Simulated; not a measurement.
Method: DFT PBE, scalar-relativistic, plane waves, PAW. Settings: cutoff 420 eV, Γ-centred meshes spaced at most about 0.3 Å⁻¹, and about 0.25 Å⁻¹ or finer for metals (2π included), Gaussian smearing. No spin polarisation.

All energies are static (0 K, no zero-point motion).

Two relaxed structures of Si3Sn:

A.

```
Si Sn
1.0
     4.06034    0.00000    0.00000
     0.00000    4.06034    0.00000
     0.00000    0.00000    5.79705
Si Sn
3 1
Direct
  0.50000 0.00000 0.22469
  0.00000 0.50000 0.77531
  0.50000 0.50000 0.00000
  0.00000 0.00000 0.50000
```

B.

```
Si Sn
1.0
     5.02350    0.00000    0.00000
     0.00000    5.02350    0.00000
     0.00000    0.00000    6.56886
Si Sn
6 2
Direct
  0.00000 0.00000 0.82118
  0.50000 0.00000 0.74456
  0.50000 0.50000 0.17882
  0.50000 0.50000 0.82118
  0.00000 0.00000 0.17882
  0.00000 0.50000 0.25544
  0.00000 0.50000 0.66051
  0.50000 0.00000 0.33949
```

Problem. Which form is favoured at zero pressure, and by what margin per atom?

Solution. A is lower, by 226 meV/atom. A has Si and Sn ordered on diamond sites, space group P-4m2 (No. 115), 23.9 Å³/atom and a gap of 0.22 eV on its mesh; B has space group P4/nmm (No. 129), 20.7 Å³/atom and no gap. Counting Si atoms around Sn (those within 1.25 times the shortest such distance or 1.15 times the sum of covalent radii, 1.27 where that leaves under three), A has Sn 4 and B has Sn 5. The lower one is the more open, so pressure narrows the difference. Even the lower one lies +0.13 eV/atom against the reference forms of the elements (uncorrected), so neither is stable at this level. In A, Si on a site of symmetry 2mm has 2 Si at 2.41 Å and 2 Sn at 2.58 Å; Si on a site of symmetry -4m2 is surrounded by 4 Si at 2.41 Å; Sn is surrounded by 4 Si at 2.58 Å. In B, around Si on a site of symmetry 2mm lie 1 Si at 2.35 Å, 2 Si at 2.56 Å and 2 Sn at 2.72 Å; Si on a site of symmetry 4mm is surrounded by 4 Si at 2.56 Å and 1 Sn at 2.66 Å; Sn has 5 Si at 2.66–2.72 Å. Origin: A, invented; B, invented, then shaken at random and relaxed again. Shaken at random and relaxed again, A came back.

Kohn–Sham gaps at this level usually fall short of measured ones. Cells without such a test can be saddle points.
